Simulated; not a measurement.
**ZnCd2S3 (Cmc2_1) at 2 levels of theory**

One geometry, relaxed with PBE; plane waves with PAW potentials, scalar-relativistic. No spin polarisation. Gaps are the least over mesh and band path; pressure is positive in compression.

```cif
data_structure
_symmetry_space_group_name_H-M 'Cmc2_1'
_symmetry_Int_Tables_number 36
_cell_length_a 12.2363
_cell_length_b 7.0661
_cell_length_c 6.6325
_cell_angle_alpha 90.000
_cell_angle_beta 90.000
_cell_angle_gamma 90.000
_cell_volume 573.47
loop_
_atom_site_label
_atom_site_type_symbol
_atom_site_symmetry_multiplicity
_atom_site_Wyckoff_symbol
_atom_site_fract_x
_atom_site_fract_y
_atom_site_fract_z
_atom_site_occupancy
Zn1 Zn 4 a 0.50000 0.33976 0.99644 1
Cd1 Cd 8 b 0.66327 0.82997 0.99586 1
S1 S 8 b 0.65697 0.82328 0.60906 1
S2 S 4 a 0.50000 0.35359 0.63872 1
```

```csv
level,cutoff (eV),k mesh,gap (eV),pressure (GPa)
PBE,420,6×6×4,1.35,0.0
```

Q: What comes out on the same cell with r2SCAN?

A:
```tsv
level	cutoff (eV)	k mesh	gap (eV)	pressure (GPa)
r2SCAN	500	6×6×4	1.83	-1.6
```

The cell was found from a structure generator's guess, not taken from experiment.

Wall time of the runs with 12 atoms in the input, where recorded: PBE cell relaxation, 2.5 min; PBE single point, 4.2 min; r2SCAN single point, 7.1 min. They ran on 4 threads of Intel Xeon at 2.5 GHz (Skylake/Cascade Lake). Each time covers all that its run computed. The hosts were shared, and the program was a development build.
